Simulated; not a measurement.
The calculation used DFT PBE, scalar-relativistic, plane waves, PAW. All cells share a 420 eV cutoff and Γ-centred k meshes spaced about 0.3 Å⁻¹ or finer (0.25 for metals, 2π included). No spin polarisation.

These are static total energies at zero pressure.

Two forms of Ga6GeTe were relaxed alike.

A.

```cif
data_structure
_symmetry_space_group_name_H-M 'P4/mmm'
_symmetry_Int_Tables_number 123
_cell_length_a 4.3349
_cell_length_b 4.3349
_cell_length_c 9.0690
_cell_angle_alpha 90.000
_cell_angle_beta 90.000
_cell_angle_gamma 90.000
_cell_volume 170.42
loop_
_atom_site_label
_atom_site_type_symbol
_atom_site_symmetry_multiplicity
_atom_site_Wyckoff_symbol
_atom_site_fract_x
_atom_site_fract_y
_atom_site_fract_z
_atom_site_occupancy
Ga1 Ga 4 i 0.00000 0.50000 0.22802 1
Ga2 Ga 1 c 0.50000 0.50000 0.00000 1
Ga3 Ga 1 d 0.50000 0.50000 0.50000 1
Ge1 Ge 1 a 0.00000 0.00000 0.00000 1
Te1 Te 1 b 0.00000 0.00000 0.50000 1
```

B.

```cif
data_structure
_symmetry_space_group_name_H-M 'P4/mmm'
_symmetry_Int_Tables_number 123
_cell_length_a 4.3027
_cell_length_b 4.3027
_cell_length_c 9.1679
_cell_angle_alpha 90.000
_cell_angle_beta 90.000
_cell_angle_gamma 90.000
_cell_volume 169.73
loop_
_atom_site_label
_atom_site_type_symbol
_atom_site_symmetry_multiplicity
_atom_site_Wyckoff_symbol
_atom_site_fract_x
_atom_site_fract_y
_atom_site_fract_z
_atom_site_occupancy
Ga1 Ga 4 i 0.00000 0.50000 0.77077 1
Ga2 Ga 1 b 0.00000 0.00000 0.50000 1
Ga3 Ga 1 c 0.50000 0.50000 0.00000 1
Ge1 Ge 1 a 0.00000 0.00000 0.00000 1
Te1 Te 1 d 0.50000 0.50000 0.50000 1
```

Question: Which is lower in energy, and by how much?

Answer: A is lower, by 6 meV/atom. A has space group P4/mmm (No. 123), 21.3 Å³/atom and no gap on its mesh; B has space group P4/mmm (No. 123), 21.2 Å³/atom and no gap. Counting Ga atoms around Ge and Te (those within 1.25 times the shortest such distance or 1.15 times the sum of covalent radii, 1.27 where that leaves under three; the shortest distance is added where it exceeds 1.18 times the sum of covalent radii), A and B both have Ge 12 from 3.0 Å, Te 12. Even the lower one lies +0.06 eV/atom against the reference forms of the elements (uncorrected), so neither is stable at this level. Both come from trial cells of a structure search, whose lowest cell (P1, 22.0 Å³/atom) lies 33 meV/atom below the lower of the two.

The k mesh leaves some 4 meV/atom of noise in the energy of each metallic cell. Spin–orbit coupling, which can matter for Te, is left out. Cells relaxed within their symmetry can be saddle points. Some structure types and database cells were kept out of the candidates from the start, so a known form may be missing.

Cost: 3 of the runs behind this (PBE cell relaxation; inputs of 8 atoms) needed 3.2 to 4.5 min of wall time each, on 1 to 4 threads of Arm Neoverse V2. Launch command of the longest: `dft run input.yaml --threads 4 --pin off --max-ram 10240MiB --backend cpu --events-out ev --progress --plain --runs-dir out`. The hosts were shared, and the program was a development build.
